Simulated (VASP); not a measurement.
CrF2:

```
CELL_PARAMETERS angstrom
3.03648 0.00000 0.00000
-1.51824 2.62967 0.00000
0.00000 0.00000 4.89848
ATOMIC_POSITIONS crystal
Cr 0.00000 0.00000 0.00000
F 0.33333 0.66667 0.25200
F 0.66667 0.33333 0.74800
```

Measurements of this composition are mostly on another form, of space group No. 14.

- Program: VASP 6.6.1
- Task: relaxation of cell and atoms
- Functional: revPBE
- Dispersion: D3(BJ)
- Potentials or basis: VASP PAW PBE potentials, release 64 (Cr_pv, F)
- Cutoff: 600 eV
- k mesh: 7 × 7 × 5
- Occupations: fermi-dirac, width 0.05 eV
- Spin: collinear spin, ferromagnetic start
- Starting moments: [3.0, 0.0, 0.0] μB

At the start: pressure 1.5 GPa; volume 13.04 Å³/atom.

Question: Where does the relaxation end?

Answer: Over 15 steps the energy falls by 278.4 meV/atom and the volume is 12.74 Å³/atom (-2.3 %); space group P-3m1 (No. 164, to 0.05 Å); moment 4.00 μB per cell.

The path:
```csv
step,energy change (eV),largest force (eV/Å),pressure (GPa),volume (Å³)
1,0.0000,0.8826,1.48,39.11
2,-0.2057,0.6513,1.80,39.75
3,-0.8117,0.1153,-1.67,41.08
4,-0.8153,0.0515,-2.06,41.17
5,-0.8149,0.0699,-1.94,41.14
6,-0.8175,0.2210,1.68,39.59
7,-0.8210,0.0934,0.06,40.24
8,-0.8249,0.0930,0.02,39.92
9,-0.8325,0.0898,-0.03,38.95
10,-0.8233,0.0590,0.22,36.94
11,-0.8334,0.0958,0.05,38.47
12,-0.8346,0.0133,-0.60,38.45
13,-0.8346,0.0021,-0.51,38.45
14,-0.8349,0.0005,0.29,38.06
15,-0.8351,0.0012,-0.02,38.21
```

Final structure:
```yaml
crystal:
  lattice:
    - [3.36542, 0.00000, 0.00000]
    - [-1.68271, 2.91454, 0.00000]
    - [0.00000, 0.00000, 3.89536]
  atoms:
    - { symbol: Cr, position: [0.00000, 0.00000, 0.00000] }
    - { symbol: F, position: [0.33333, 0.66667, 0.22348] }
    - { symbol: F, position: [0.66667, 0.33333, 0.77652] }
```

Caveat: the PAW data sets were made with another functional, which shifts forces and pressure a little; a cell with one magnetic atom can't hold antiferromagnetic order, which such compounds often take; pairwise dispersion overbinds metals, which lowers pressure and volume.

The revPBE+D3(BJ) cell relaxation behind this (3 atoms in its input) took 3.4 min of wall time on one MPI rank of Intel Xeon 6975P-C (Granite Rapids). Command: `mpirun -np 1 vasp_std > vasp.out`. The host was shared with other jobs, which can slow a run.
